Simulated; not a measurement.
All numbers below come from an electronic-structure code, DFT PBE, scalar-relativistic, plane waves, PAW. Cutoff 420 eV, Γ-centred meshes of about 0.25 Å⁻¹ or finer for metals and 0.3 Å⁻¹ for insulators (2π included), Gaussian smearing. No spin polarisation.

Temperature and zero-point effects are left out.

Compare these two cells of Ga4SnS3, each relaxed at this level.

A.

```
CELL_PARAMETERS angstrom
3.92112 0.00000 0.00000
0.00000 3.92112 0.00000
0.00000 0.00000 10.58493
ATOMIC_POSITIONS crystal
Ga 0.00000 0.00000 0.26429
Ga 0.50000 0.50000 0.00000
Ga 0.00000 0.00000 0.73571
Ga 0.50000 0.50000 0.50000
Sn 0.00000 0.00000 0.00000
S 0.50000 0.50000 0.72706
S 0.00000 0.00000 0.50000
S 0.50000 0.50000 0.27294
```

B.

```
CELL_PARAMETERS angstrom
3.58177 0.00000 0.00000
-1.79089 3.10191 0.00000
0.00000 0.00000 36.95832
ATOMIC_POSITIONS crystal
Ga 0.00000 0.00000 0.96664
Ga 0.00000 0.00000 0.03336
Ga 0.66667 0.33333 0.27255
Ga 0.66667 0.33333 0.20573
Ga 0.66667 0.33333 0.40128
Ga 0.33333 0.66667 0.72745
Ga 0.33333 0.66667 0.79427
Ga 0.33333 0.66667 0.59872
Sn 0.33333 0.66667 0.46514
Sn 0.66667 0.33333 0.53486
S 0.66667 0.33333 0.93672
S 0.33333 0.66667 0.06328
S 0.00000 0.00000 0.30260
S 0.00000 0.00000 0.17582
S 0.00000 0.00000 0.69740
S 0.00000 0.00000 0.82418
```

**Question.** Which form is favoured at zero pressure, and by what margin per atom?

**Answer.** B is lower, by 154 meV/atom. A has space group P4/mmm (No. 123), 20.3 Å³/atom and no gap on its mesh; B has space group P-3m1 (No. 164), 25.7 Å³/atom and no gap. Counting S atoms around Ga and Sn (those within 1.25 times the shortest such distance or 1.15 times the sum of covalent radii; a plus sign parts nearer from farther groups; the shortest distance is added where it is long for a bond; a slash parts the counts of unlike sites), A has Ga 2 from 2.9 Å/1+4/2+4, Sn 8 from 4.0 Å and B has Ga 3/3 from 4.2 Å, Sn 3+3 from 6.4 Å. In A, around Ga on a site of symmetry 4mm lie 1 S at 2.50 Å, 4 S at 2.77 Å and 1 Sn at 2.80 Å; Sn has 6 Ga at 2.77–2.80 Å; around S on a site of symmetry 4mm lie 1 Ga at 2.40 Å and 5 Ga at 2.77–2.89 Å; 3 more sites not described. In B, Ga on its first site has 3 S at 2.34 Å and 1 Ga at 2.47 Å; Sn has 3 Ga at 3.14 Å, 3 Sn at 3.30 Å and 6 Sn at 3.58 Å; S on its first site has 3 Ga at 2.34 Å; 5 more sites not described. Both come from trial cells of a structure search.

Weakly bound directions are ill-defined at this level, which has no dispersion term (P-3m1), and this can change margins and order among such cells. B has imaginary phonons (to 57i cm⁻¹ on its k mesh, which matters in a metal), so it may be a saddle point. Other cells relaxed within their symmetry can be saddle points.

Wall times, where recorded: PBE cell relaxation (2 runs, 8 to 16 atoms), 59 s to 2.8 min each on one thread; PBE phonon run, 25 min on 3 threads. They ran on AMD EPYC 9R45 (Zen 5). Launch command of the longest: `dft run input.yaml --threads 3 --pin off --max-ram 7680MiB --backend cpu --events-out ev --progress --plain --runs-dir out`. Each time covers all that its run computed. The hosts were shared, so the times are rough. The program was a development build.
